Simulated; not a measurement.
Level of theory: DFT PBE, scalar-relativistic, plane waves, PAW. Settings: cutoff 420 eV, Γ-centred meshes spaced at most about 0.3 Å⁻¹, and about 0.25 Å⁻¹ or finer for metals (2π included), Gaussian smearing. No spin polarisation in the final relaxations.

All energies are static (0 K, no zero-point motion). All come from trial cells, and lower structures may exist.

Question: Order these relaxed structures of SiAs5 by energy, lowest first, with the energy over the lowest of them.
A. Space group P-62m (No. 189), hexagonal, a = 5.134 Å, c = 5.096 Å. Si has 12 As at 2.95–2.96 Å; around As on a site of symmetry m2m lie 2 As at 2.57 Å, 2 Si at 2.95 Å and 8 As at 3.14–3.18 Å; As on a site of symmetry -6 is surrounded by 3 Si at 2.96 Å and 9 As at 2.96–3.14 Å.
B. Space group P-6m2 (No. 187), hexagonal, a = 3.004 Å, c = 14.616 Å. Around Si lie 6 As at 2.71 Å and 6 Si at 3.00 Å; around As on a site of symmetry 3m lie 3 Si at 2.71 Å, 6 As at 3.00 Å and 3 As at 3.38 Å; As on a second site of symmetry 3m is surrounded by 9 As at 2.90–3.00 Å and 3 As at 3.38 Å; As on a site of symmetry -6m2 is surrounded by 12 As at 2.90–3.00 Å.
C. Space group P6/mmm (No. 191), hexagonal, a = 5.330 Å, c = 5.117 Å. Si has 6 As at 3.08 Å and 12 As at 3.69 Å; As on a site of symmetry mmm is surrounded by 4 As at 2.67 Å and 4 As at 2.99 Å; As on a site of symmetry -6m2 is surrounded by 9 As at 2.99–3.08 Å and 3 Si at 3.08 Å.
D. Space group P-6m2 (No. 187), hexagonal, a = 5.245 Å, c = 5.200 Å. Around Si lie 12 As at 2.98–3.03 Å; As on a site of symmetry -6m2 is surrounded by 3 Si at 3.03 Å and 9 As at 3.03–3.04 Å; As on a site of symmetry mm2 has 2 As at 2.53 Å, 2 As at 2.72 Å, 2 Si at 2.98 Å and 2 As at 3.04 Å; As on a second site of symmetry -6m2 is surrounded by 3 As at 3.03 Å and 3 Si at 3.03 Å.

Answer: A (0 meV/atom), B (14 meV/atom), D (141 meV/atom), C (193 meV/atom). Forms: A Si and As ordered on hcp sites, P-62m; B Si and As ordered on hcp sites, P-6m2; D P-6m2; C P6/mmm. Counting As atoms around Si (those within 1.25 times the shortest such distance or 1.15 times the sum of covalent radii; a plus sign parts nearer from farther groups; the shortest distance is added where it exceeds 1.18 times the sum of covalent radii): A has Si 12 from 3.0 Å; B has Si 6; D has Si 12 from 3.0 Å; C has Si 6+12 from 3.1 Å. A holds As–As units of three or more atoms (shortest 2.57 Å); D holds As–As units of three or more atoms (shortest 2.53 Å) (bonds between like non-metal atoms; other contacts aren't counted). Even the lowest lies +0.50 eV/atom against the elements.

The k mesh leaves some 4 meV/atom of noise in the energy of each metallic cell. No dispersion correction is applied, so the spacing and binding between layers, chains or molecules are poorly described (P-6m2 at 19.0 Å³/atom), and this can change margins and order among such cells. In P-62m, P-6m2 at 19.0 Å³/atom, P-6m2 at 20.6 Å³/atom, P6/mmm an odd number of electrons in the primitive cell allows no gap without spin; a larger cell or a magnetic state could open one. A magnetic state wasn't ruled out in cells without spin, among them P-62m, P-6m2 at 19.0 Å³/atom, P-6m2 at 20.6 Å³/atom, P6/mmm. Cells relaxed within their symmetry can be saddle points. Some candidate types were left out of the draw beforehand, so a known form may be missing.

Run times: 4 of the runs behind this (PBE cell relaxation; inputs of 6 atoms) took 2.1 to 5.3 min of wall time each, on one thread of Arm Neoverse V2. Launch command: `dft run input.yaml --threads 1 --pin off --max-ram 2560MiB --backend cpu --events-out ev --progress --plain --runs-dir out`. The hosts were shared with other jobs. The program was a development build.
